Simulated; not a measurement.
Computed with DFT PBE, scalar-relativistic, plane waves, PAW, and for the lanthanide a 4f-in-core norm-conserving potential. Settings: cutoff 690 eV, Γ-centred meshes spaced at most about 0.3 Å⁻¹, and about 0.25 Å⁻¹ or finer for metals (2π included), Gaussian smearing. No spin polarisation.

Each guess is relaxed in cell and atoms at zero pressure, on a coarse mesh first where it starts far from rest and then on a converged one. The steps can't lower the symmetry of the start, but it can rise. Energies are static (0 K, no zero-point motion).

Two unrelaxed guesses for Na₄TmSb:

A.

Space group F-43m (No. 216). a = 8.069 Å, b = 8.069 Å, c = 8.069 Å, α = 90.00°, β = 90.00°, γ = 90.00°
```json
{"atom": "Na", "site": "16e", "symmetry": ".3m", "x": "0.6253", "y": "0.1253", "z": "0.1253"}
{"atom": "Tm", "site": "4c", "symmetry": "-43m", "x": "0.2500", "y": "0.2500", "z": "0.2500"}
{"atom": "Sb", "site": "4a", "symmetry": "-43m", "x": "0.0000", "y": "0.0000", "z": "0.0000"}
```

B.

Space group P4/mmm (No. 123). a = 4.458 Å, b = 4.458 Å, c = 6.435 Å, α = 90.00°, β = 90.00°, γ = 90.00°
| atom | site | symmetry | x | y | z |
| --- | --- | --- | --- | --- | --- |
| Na | 4i | 2mm. | 0.5000 | 0.0000 | 0.2657 |
| Tm | 1b | 4/mmm | 0.0000 | 0.0000 | 0.5000 |
| Sb | 1c | 4/mmm | 0.5000 | 0.5000 | 0.0000 |

Question: Where do they end, and which end is lower?

Answer: A ends lower, by 139 meV/atom. A: F-43m at 21.9 Å³/atom → F-43m at 29.0 Å³/atom; B: P4/mmm at 21.3 Å³/atom → P4/mmm at 39.7 Å³/atom. Counting Na or Tm atoms around Sb (for each partner element, those within 1.25 times its shortest distance or 1.15 times the sum of covalent radii, where it is the nearest in units of that sum or under 1.3), the end of A has Sb 16 and the end of B has Sb 8. End of A. Conventional cell: a = 8.861 Å. Na has 6 Na at 3.13–3.14 Å, 3 Sb at 3.67 Å and 3 Tm at 3.67 Å; around Tm lie 12 Na at 3.67 Å and 4 Sb at 3.84 Å; around Sb lie 12 Na at 3.67 Å and 4 Tm at 3.84 Å. End of B. Conventional cell: a = 5.060 Å, c = 9.296 Å. Na is surrounded by 2 Sb at 3.07 Å, 5 Na at 3.48–3.58 Å and 2 Tm at 3.86 Å; Tm is surrounded by 8 Na at 3.86 Å; around Sb lie 8 Na at 3.07 Å.

Ends held by symmetry can be saddle points. Neither end is the lowest form computed: that has space group P6/mmm (No. 191) and lies 266 meV/atom below the better end. Even the lowest of the cells shown lies +0.14 eV/atom against the elements. Spin–orbit coupling, which can matter for Sb, is left out. Some types were kept out of the candidates beforehand, so the set may lack a known form.

The lanthanide is trivalent by construction, without f bands, f moments or other valences. The reference runs of the other elements, and any phases without the lanthanide, used 420 eV, which shifts energies against them by under 10 meV/atom. The lanthanide's reference is the lowest of its hcp, dhcp and fcc cells.
